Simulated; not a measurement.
Computed with DFT PBE, scalar-relativistic, plane waves, PAW. All cells share a 420 eV cutoff and Γ-centred k meshes spaced at most about 0.3 Å⁻¹ (about 0.25 or finer for metals, 2π included). No spin polarisation in the final relaxations.

Each of these unrelaxed guesses is relaxed in cell and atoms within its symmetry. A guess keeps its type if space group and coordination stay and the shape of the cell changes little (axis ratios within about 15 %, angles within 6°); the volume may change.

1. LuBr3

```
Lu Br
1.0
     4.78188    0.00000    0.00000
    -2.39094    4.14123    0.00000
     0.00000    0.00000    7.84059
Lu Br
1 3
Cartesian
  0.0000 0.0000 7.1972
  0.0000 2.7608 4.7705
  2.3909 1.3804 4.7705
  0.0000 0.0000 5.1236
```

2. MgH

```
Mg H
1.0
     2.68853    0.00000    0.00000
     0.00000    2.68853    0.00000
     0.00000    0.00000    3.15076
Mg H
1 1
Direct
  0.50000 0.50000 0.00000
  0.00000 0.00000 0.00000
```

Q: Which keep their type?

A: Guess 2 keeps its type.

```json
{"guess": "1", "kept": "no", "start group": "P6mm", "end group": "P6/mmm", "V start (Å³/atom)": "38.8", "V end": "32.8", "b/a and c/a, end over start": "-", "nearest neighbours start": "Br 1/6, Lu 1", "nearest neighbours end": "Br 2/6, Lu 8"}
{"guess": "2", "kept": "yes", "start group": "P4/mmm", "end group": "P4/mmm", "V start (Å³/atom)": "11.4", "V end": "14.1", "b/a and c/a, end over start": "1.00, 0.91", "nearest neighbours start": "H 4, Mg 4", "nearest neighbours end": "H 4, Mg 4"}
```

Neighbours count within 15 % of an atom's shortest distance; end groups are read at 0.02 Å (0.05 Å in metals).

A magnetic state wasn't ruled out in cells without spin, among them MgH P4/mmm. Cells relaxed within their symmetry can be saddle points.

In counts of neighbours, a slash parts the counts of unlike sites.

Run times: of two of the runs behind this (PBE cell relaxation; inputs of 2 to 4 atoms), the shorter needed 19 s of wall time and the longer 22 s, on one thread of Arm Neoverse V2 or Intel Xeon Platinum 8375C (Ice Lake). Launch command of the longer: `dft run input.yaml --threads 1 --pin off --max-ram 2560MiB --backend cpu --events-out ev --progress --plain --runs-dir out`. The hosts were shared with other jobs. The program was a development build.
